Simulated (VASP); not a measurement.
Wanted: the native input for a VASP 6.6.1 run.

| Quantity | Value |
| --- | --- |
| Task | single point |
| Functional | PBE |
| Potentials or basis | VASP PAW PBE potentials, release 64 (Cd, O) |
| Cutoff | 520 eV |
| k mesh | 12 × 12 × 6 |
| Occupations | gaussian, width 0.02 eV |
| Spin | no spin polarisation |
| Dipole correction | no |
| Further INCAR settings | ALGO = Fast; EDIFF = 1e-06; NBANDS = 33 |

The structure of CdO2 lies in POSCAR:

```
CdO2
1.0
    3.7353175676      0.0000000000      0.0000000000
   -1.8676587838      3.2348799047      0.0000000000
    0.0000000000      0.0000000000      8.0355353590
Cd O
2 4
Direct
    0.3333333333      0.6666666667      0.2500000000
    0.6666666667      0.3333333333      0.7500000000
    0.3333333333      0.6666666667      0.6491876896
    0.6666666667      0.3333333333      0.1491876896
    0.3333333333      0.6666666667      0.8508123104
    0.6666666667      0.3333333333      0.3508123104
```

The cell was built by a generator and needn't be a form met in nature.

These files were run (other wordings do the same):

INCAR

```
SYSTEM = CdO2
  PREC = Accurate
  ENCUT = 520
  EDIFF = 1E-6
  ISMEAR = 0
  SIGMA = 0.02
  LREAL = .FALSE.
  LASPH = .TRUE.
  NELM = 100
  ALGO = Fast
  ISIF = 2
  LWAVE = .FALSE.
  LCHARG = .FALSE.
  GGA = PE
  NBANDS = 33
```

KPOINTS

```
Automatic mesh
0
G
  12 12 6
  0 0 0
```

Potentials or basis: VASP PAW PBE potentials, release 64 (Cd, O).

Command:

```console
$ cat potpaw_PBE.64/Cd/POTCAR potpaw_PBE.64/O/POTCAR > POTCAR
$ mpirun -np 1 vasp_std > vasp.out
```

It gave:

```yaml
Pressure: 0.9 GPa
Largest_force: 0.147 eV/Å
Band_gap_on_the_k_mesh: 0.49 eV, indirect (least direct gap 0.80 eV)
```

Run time: 2.6 min on 1 thread of Intel(R) Xeon(R) Platinum 8559C (Emerald Rapids) (shared host), peak memory 0.33 GiB.
